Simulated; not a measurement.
# TbPb3: vibrational free energy, entropy and heat capacity

All numbers below come from DFT PBE, scalar-relativistic, plane waves, PAW, and for the lanthanide a 4f-in-core norm-conserving potential. Cutoff 690 eV, 8×8×8 k-points (Γ-centred), Gaussian smearing of 0.10 eV. No spin polarisation. Phonons by linear response, acoustic sum rule imposed.

The cell, relaxed at this level:
```cif
data_structure
_symmetry_space_group_name_H-M 'P 1'
_symmetry_Int_Tables_number 1
_cell_length_a 4.8951
_cell_length_b 4.8951
_cell_length_c 4.8950
_cell_angle_alpha 90.000
_cell_angle_beta 90.000
_cell_angle_gamma 90.000
_cell_volume 117.29
loop_
_atom_site_label
_atom_site_type_symbol
_atom_site_fract_x
_atom_site_fract_y
_atom_site_fract_z
_atom_site_occupancy
Tb1 Tb 0.50000 0.50000 0.50000 1
Pb1 Pb 0.00000 0.00000 0.50000 1
Pb2 Pb 0.50000 0.00000 0.00000 1
Pb3 Pb 0.00000 0.50000 0.00000 1
```

The cell has the Cu3Au (L1_2) type, in a space group that the part of the Crystallography Open Database at hand lists for this formula; it was reached from a generator's guess. In a metal, frequencies and elastic constants depend on the k mesh and the smearing, soft modes and shear constants most. Some empty bands missed the eigensolver's threshold. Spin–orbit coupling is left out, which matters for heavy elements.

Force constants from linear response on a 2×2×2 q mesh, interpolated to a fine mesh.

Phonon density of states, in bins of 2 cm⁻¹:
```
bin centre (cm⁻¹)  share of modes (%)
                1                 0.0
                3                 0.0
                5                 0.0
                7                 0.1
                9                 0.2
               11                 0.3
               13                 0.5
               15                 0.6
               17                 0.6
               19                 0.7
               21                 0.8
               23                 1.0
               25                 1.1
               27                 1.3
               29                 1.7
               31                 2.1
               33                 2.8
               35                 1.9
               37                 0.7
               39                 1.2
               41                 1.7
               43                 2.1
               45                 1.9
               47                 4.0
               49                 4.5
               51                 3.9
               53                 3.7
               55                 2.8
               57                 3.4
               59                 3.5
               61                 3.0
               63                 3.0
               65                 2.6
               67                 3.0
               69                 2.5
               71                 2.5
               73                 2.4
               75                 2.0
               77                 1.9
               79                 1.7
               81                 2.7
               83                 2.4
               85                 3.5
               87                 3.8
               89                 4.3
               91                 3.9
               93                 2.4
               95                 1.6
               97                 1.0
               99                 0.5
              101                 0.1
```

Q: Give the zero-point energy per atom.

A: 11.4 meV.

Q: How large are the vibrational entropy and heat capacity at 300 K?

A: S = 6.94 k_B and C_V = 2.98 k_B per atom, 99 % of the Dulong–Petit value.

Q: Tabulate them against temperature.

A:
```
T (K)  F_vib (meV/atom)  S (k_B/atom)  C_V (k_B/atom)
  100              -4.5          3.74            2.79
  200             -46.3          5.74            2.95
  300            -101.3          6.94            2.98
  400            -165.0          7.80            2.99
  500            -235.1          8.47            2.99
  600            -310.5          9.01            2.99
  700            -390.2          9.47            3.00
  800            -473.6          9.87            3.00
  900            -560.2         10.23            3.00
 1000            -649.8         10.54            3.00
```

The lanthanide is trivalent by construction, without f bands, f moments or other valences.

Cost: the PBE phonon run behind this took 15 min of wall time on 3 threads of Intel Xeon Platinum 8259CL (Skylake/Cascade Lake), with a peak memory of 2.5 GiB. Launch command: `dft run input.yaml --threads 3 --pin off --max-ram 8448MiB --backend cpu --events-out ev --progress --plain --runs-dir out`. The host was shared, so the time is rough. The program was a development build.
